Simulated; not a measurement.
All numbers below come from DFT PBE, scalar-relativistic, plane waves, PAW. Cutoff 420 eV, Γ-centred meshes of about 0.25 Å⁻¹ or finer for metals and 0.3 Å⁻¹ for insulators (2π included), Gaussian smearing. No spin polarisation.

These are static total energies at zero pressure.

Compare these two cells of MgZrH₄, each relaxed at this level.

1.

Space group P3m1 (No. 156). a = 3.346 Å, b = 3.346 Å, c = 5.889 Å, α = 90.00°, β = 90.00°, γ = 120.00°
```tsv
atom	site	symmetry	x	y	z
Mg	1a	3m.	0.0000	0.0000	0.2625
Zr	1c	3m.	0.6667	0.3333	0.7282
H	1a	3m.	0.0000	0.0000	0.5892
H	1b	3m.	0.3333	0.6667	0.8132
H	1c	3m.	0.6667	0.3333	0.3768
H	1a	3m.	0.0000	0.0000	0.9266
```

2.

Space group Cmmm (No. 65). a = 5.710 Å, b = 5.816 Å, c = 3.455 Å, α = 90.00°, β = 90.00°, γ = 90.00°
```
atom  site  symmetry       x       y       z
  Mg    2b       mmm  0.5000  0.0000  0.0000
  Zr    2d       mmm  0.0000  0.0000  0.5000
   H    4g       2mm  0.1746  0.0000  0.0000
   H    4f     ..2/m  0.2500  0.7500  0.5000
```

Question: Which is lower in energy, and by how much?

Answer: Cell 2 is lower, by 30 meV/atom. Cell 1 has space group P3m1 (No. 156), 9.5 Å³/atom and no gap on its mesh; cell 2 has space group Cmmm (No. 65), 9.6 Å³/atom and no gap. Counting H atoms around Mg and Zr (those within 1.25 times the shortest such distance or 1.15 times the sum of covalent radii), cell 1 has Mg 5, Zr 10 and cell 2 has Mg 2, Zr 8. Both come from trial cells of a structure search, whose lowest cell (P4/mmm, 8.9 Å³/atom) lies 149 meV/atom below the lower of the two.

For metals, differences of a few meV/atom aren't resolved. With hydrogen, zero-point motion can shift such differences by 10 meV/atom or more. Trial moments fell under 0.15 μB along the way in P3m1 and Cmmm; another start might hold them. Cells relaxed within their symmetry can be saddle points. Some candidate types were left out of the draw beforehand, so a known form may be missing.

Wall times with 6 atoms in the input, where recorded: PBE single point (2 runs), 3.2 to 5.6 s each; PBE cell relaxation (3 runs), 16 to 46 s each. They ran on one thread of Intel Xeon 6975P-C (Granite Rapids). Launch command: `dft run input.yaml --threads 1 --pin off --max-ram 2560MiB --backend cpu --events-out ev --progress --plain --runs-dir out`. This isn't a like-for-like benchmark. The hosts were shared with other jobs. The program was a development build.
